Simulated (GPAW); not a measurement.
**MgC2 in GPAW: the effect of exact-exchange share**

The system is MgC2.

```
CELL_PARAMETERS angstrom
0.00000 2.55101 2.55101
2.55101 0.00000 2.55101
2.55101 2.55101 0.00000
ATOMIC_POSITIONS crystal
Mg 0.50000 0.50000 0.50000
C 0.75000 0.75000 0.75000
C 0.25000 0.25000 0.25000
```

The cell was built by a generator and needn't be a form met in nature.

Alike in all runs:

* Program: GPAW 26.7.0
* Task: single point
* Potentials or basis: GPAW PAW data sets (gpaw-data 1.2.1)
* Cutoff: 600 eV
* Basis: pw
* k mesh: 3 × 3 × 3
* Occupations: fermi-dirac, width 0.05 eV
* Spin: no spin polarisation

```csv
exact-exchange share,functional,gap on the mesh (eV)
0.1,PBEh(alpha),?
0.2,PBEh(alpha),2.07
0.25,PBE0,2.29
0.35,PBEh(alpha),2.75
0.5,PBEh(alpha),3.42
```

Question: What does the run with exact-exchange share 0.1 give?

Answer: gap on the mesh 1.62 eV.

Worked out: A straight line through the other rows of the gap on the mesh, of slope 4.51 eV per unit of exact-exchange share, extrapolates to 1.62 eV, against the run's 1.62.

Caveats: all runs use coarse meshes; exact exchange converges slowly with the k mesh, and this mesh is small; an odd mesh through Γ misses points on the zone boundary, where band edges often lie.

Wall times with 3 atoms in the input: PBEh(alpha) single point (4 runs), 1.9 to 2.3 min each; PBE0 single point, 2.3 min. They ran on 4 MPI ranks of Intel Xeon Platinum 8375C (Ice Lake). This isn't a like-for-like benchmark. The hosts were shared, so the times are rough.
